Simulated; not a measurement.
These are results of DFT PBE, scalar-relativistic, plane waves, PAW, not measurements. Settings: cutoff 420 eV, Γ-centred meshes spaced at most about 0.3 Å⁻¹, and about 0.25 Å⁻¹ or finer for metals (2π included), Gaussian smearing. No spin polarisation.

Temperature and zero-point effects are left out.

**Question.** Order these relaxed structures of ZrTa3N4 by energy, lowest first, with the energy over the lowest of them.
A.

Space group P-6m2 (No. 187). a = 5.988 Å, b = 5.988 Å, c = 2.901 Å, α = 90.00°, β = 90.00°, γ = 120.00°
```csv
atom,site,symmetry,x,y,z
Zr,1a,-6m2,0.0000,0.0000,0.0000
Ta,3j,mm2,0.4985,0.9971,0.0000
N,3k,mm2,0.1727,0.8273,0.5000
N,1f,-6m2,0.6667,0.3333,0.5000
```

B.

Space group R-3m:H (No. 166). a = 3.161 Å, b = 3.161 Å, c = 30.713 Å, α = 90.00°, β = 90.00°, γ = 120.00°
| atom | site | symmetry | x | y | z |
| --- | --- | --- | --- | --- | --- |
| Zr | 3a | -3m | 0.0000 | 0.0000 | 0.0000 |
| Ta | 6c | 3m | 0.0000 | 0.0000 | 0.7516 |
| Ta | 3b | -3m | 0.6667 | 0.3333 | 0.8333 |
| N | 6c | 3m | 0.6667 | 0.3333 | 0.7119 |
| N | 6c | 3m | 0.3333 | 0.6667 | 0.7930 |

C.

Space group P-3m1 (No. 164). a = 2.977 Å, b = 2.977 Å, c = 11.750 Å, α = 90.00°, β = 90.00°, γ = 120.00°
```json
{"atom": "Zr", "site": "1a", "symmetry": "-3m.", "x": "0.0000", "y": "0.0000", "z": "0.0000"}
{"atom": "Ta", "site": "1b", "symmetry": "-3m.", "x": "0.0000", "y": "0.0000", "z": "0.5000"}
{"atom": "Ta", "site": "2c", "symmetry": "3m.", "x": "0.0000", "y": "0.0000", "z": "0.7478"}
{"atom": "N", "site": "2d", "symmetry": "3m.", "x": "0.6667", "y": "0.3333", "z": "0.6253"}
{"atom": "N", "site": "2d", "symmetry": "3m.", "x": "0.6667", "y": "0.3333", "z": "0.8646"}
```

D.

Space group P-6m2 (No. 187). a = 2.987 Å, b = 2.987 Å, c = 11.637 Å, α = 90.00°, β = 90.00°, γ = 120.00°
```tsv
atom	site	symmetry	x	y	z
Zr	1a	-6m2	0.0000	0.0000	0.0000
Ta	1b	-6m2	0.0000	0.0000	0.5000
Ta	2g	3m.	0.0000	0.0000	0.7481
N	2h	3m.	0.3333	0.6667	0.6232
N	2h	3m.	0.3333	0.6667	0.8661
```

**Answer.** D (0 meV/atom), A (19 meV/atom), C (83 meV/atom), B (102 meV/atom). Counting N atoms around Ta and Zr (those within 1.25 times the shortest such distance or 1.15 times the sum of covalent radii): D has Zr 6, Ta 6; A has Zr 6, Ta 6; C has Zr 6, Ta 6; B has Zr 6, Ta 6. All come from invented guesses.

The k mesh leaves some 4 meV/atom of noise in the energy of each metallic cell. These runs have no spin–orbit coupling, which can matter for Ta. A magnetic state wasn't ruled out in cells without spin, among them P-6m2 at 11.2 Å³/atom, P-6m2 at 11.3 Å³/atom, P-3m1, R-3m. Cells relaxed within their symmetry can be saddle points. Some types were kept out of the candidates beforehand, so the set may lack a known form.
